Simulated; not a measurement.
All numbers below come from an electronic-structure code, DFT PBE, scalar-relativistic, plane waves, PAW. Settings: cutoff 420 eV, Γ-centred meshes spaced at most about 0.3 Å⁻¹, and about 0.25 Å⁻¹ or finer for metals (2π included), Gaussian smearing. No spin polarisation.

These are static total energies at zero pressure.

Question: Order these relaxed structures of Ca₃Yb by energy, lowest first, with the energy over the lowest of them.
A.

```xyz
4
Lattice="0.0000 4.3223 4.3223 4.3223 0.0000 4.3223 4.3223 4.3223 0.0000" Properties=species:S:1:pos:R:3 pbc="T T T"
Ca    0.0000    0.0000    0.0000
Ca    2.1611    2.1611    2.1611
Ca    6.4834    6.4834    6.4834
Yb    4.3223    4.3223    4.3223
```

B.

```xyz
4
Lattice="-2.7406 2.7406 5.4562 2.7406 -2.7406 5.4562 2.7406 2.7406 -5.4562" Properties=species:S:1:pos:R:3 pbc="T T T"
Ca    0.0000    2.7406    2.7281
Ca    2.7406    0.0000    2.7281
Ca    0.0000    0.0000    5.4562
Yb    0.0000    0.0000    0.0000
```

Answer: B (0 meV/atom), A (14 meV/atom). Forms: B TiAl3 (D0_22) type, I4/mmm; A BiF3 (D0_3) type, Fm-3m. Counting all near atoms (those within 1.25 times the shortest distance at each site; a plus sign parts nearer from farther groups): B has Ca 12, Yb 12; A has Ca 8+6, Yb 8+6. Both come from invented guesses. The lowest form computed isn't among them: it has Ca and Yb ordered on hcp sites, space group P-6m2 (No. 187), 40.9 Å³/atom and lies 6 meV/atom below the best shown.

For metals, differences of a few meV/atom aren't resolved. The 4f shell of Yb is treated without a Hubbard U. Cells relaxed within their symmetry can be saddle points. Some structure types and database cells were kept out of the candidates from the start, so a known form may be missing.
